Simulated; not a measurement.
**Relaxing Re3TeP**

Level of theory: DFT PBE, scalar-relativistic, plane waves, PAW. Cutoff 420 eV, Γ-centred k mesh, Gaussian smearing, no spin polarisation in the final step.

The start puts Re3TeP on the tetragonal perovskite structure type (P4mm, No. 99), with Te in place of Ba, P in place of Ti, Re in place of O, at a guessed volume.

```
CELL_PARAMETERS angstrom
4.29292 0.00000 0.00000
0.00000 4.29292 0.00000
0.00000 0.00000 4.34672
ATOMIC_POSITIONS crystal
Re 0.50000 0.50000 0.97500
Re 0.00000 0.50000 0.48500
Re 0.50000 0.00000 0.48500
Te 0.00000 0.00000 0.00000
P 0.50000 0.50000 0.51500
```

Cell and atoms relax at zero pressure; the relaxation can't lower the symmetry of the start. After a coarse first stage the cell is made exact in the group found at 0.06 Å.

Energies over the elements count from the elements' standard structures at the same level, with no empirical corrections.

Question: Describe the relaxed structure.

Answer: It keeps P4mm (No. 99), but not the shape of the type it started on. Conventional cell: a = 3.902 Å, c = 5.900 Å. Around Re on Wyckoff site b (1 atom of the primitive cell) lie 1 P at 2.46 Å, 4 Re at 2.72 Å and 4 Te at 2.78 Å; Re on Wyckoff site c (2 atoms of the primitive cell) is coordinated by 2 P at 2.49 Å, 6 Re at 2.72–2.76 Å and 2 Te at 2.94 Å; Te is coordinated by 8 Re at 2.78–2.94 Å (next P at 3.49 Å); around P lie 5 Re at 2.46–2.49 Å.

```xyz
5
Lattice="3.9020 0.0000 0.0000 0.0000 3.9020 0.0000 0.0000 0.0000 5.8995" Properties=species:S:1:pos:R:3 pbc="T T T"
Re    1.9510    1.9510    0.3410
Re    0.0000    1.9510    2.2306
Re    1.9510    0.0000    2.2306
Te    0.0000    0.0000    0.0282
P     1.9510    1.9510    3.7830
```

Question: What are its volume, energy, density and gap?

Answer: The volume per atom is 17.96 Å³. The density is 13.26 g/cm³. The energy over the elements is 0.56 eV/atom. The gap on the 10×10×6 mesh is 0 eV (a metal).

The final run used a 10×10×6 mesh on its 5-atom cell and 0.10 eV smearing. For metals, differences of a few meV/atom aren't resolved. Spin–orbit coupling is left out. A structure relaxed within its symmetry needn't be a true minimum.

Cost: 3 runs of about 4.2 core-minutes in all, on Arm Neoverse V2 (shared hosts).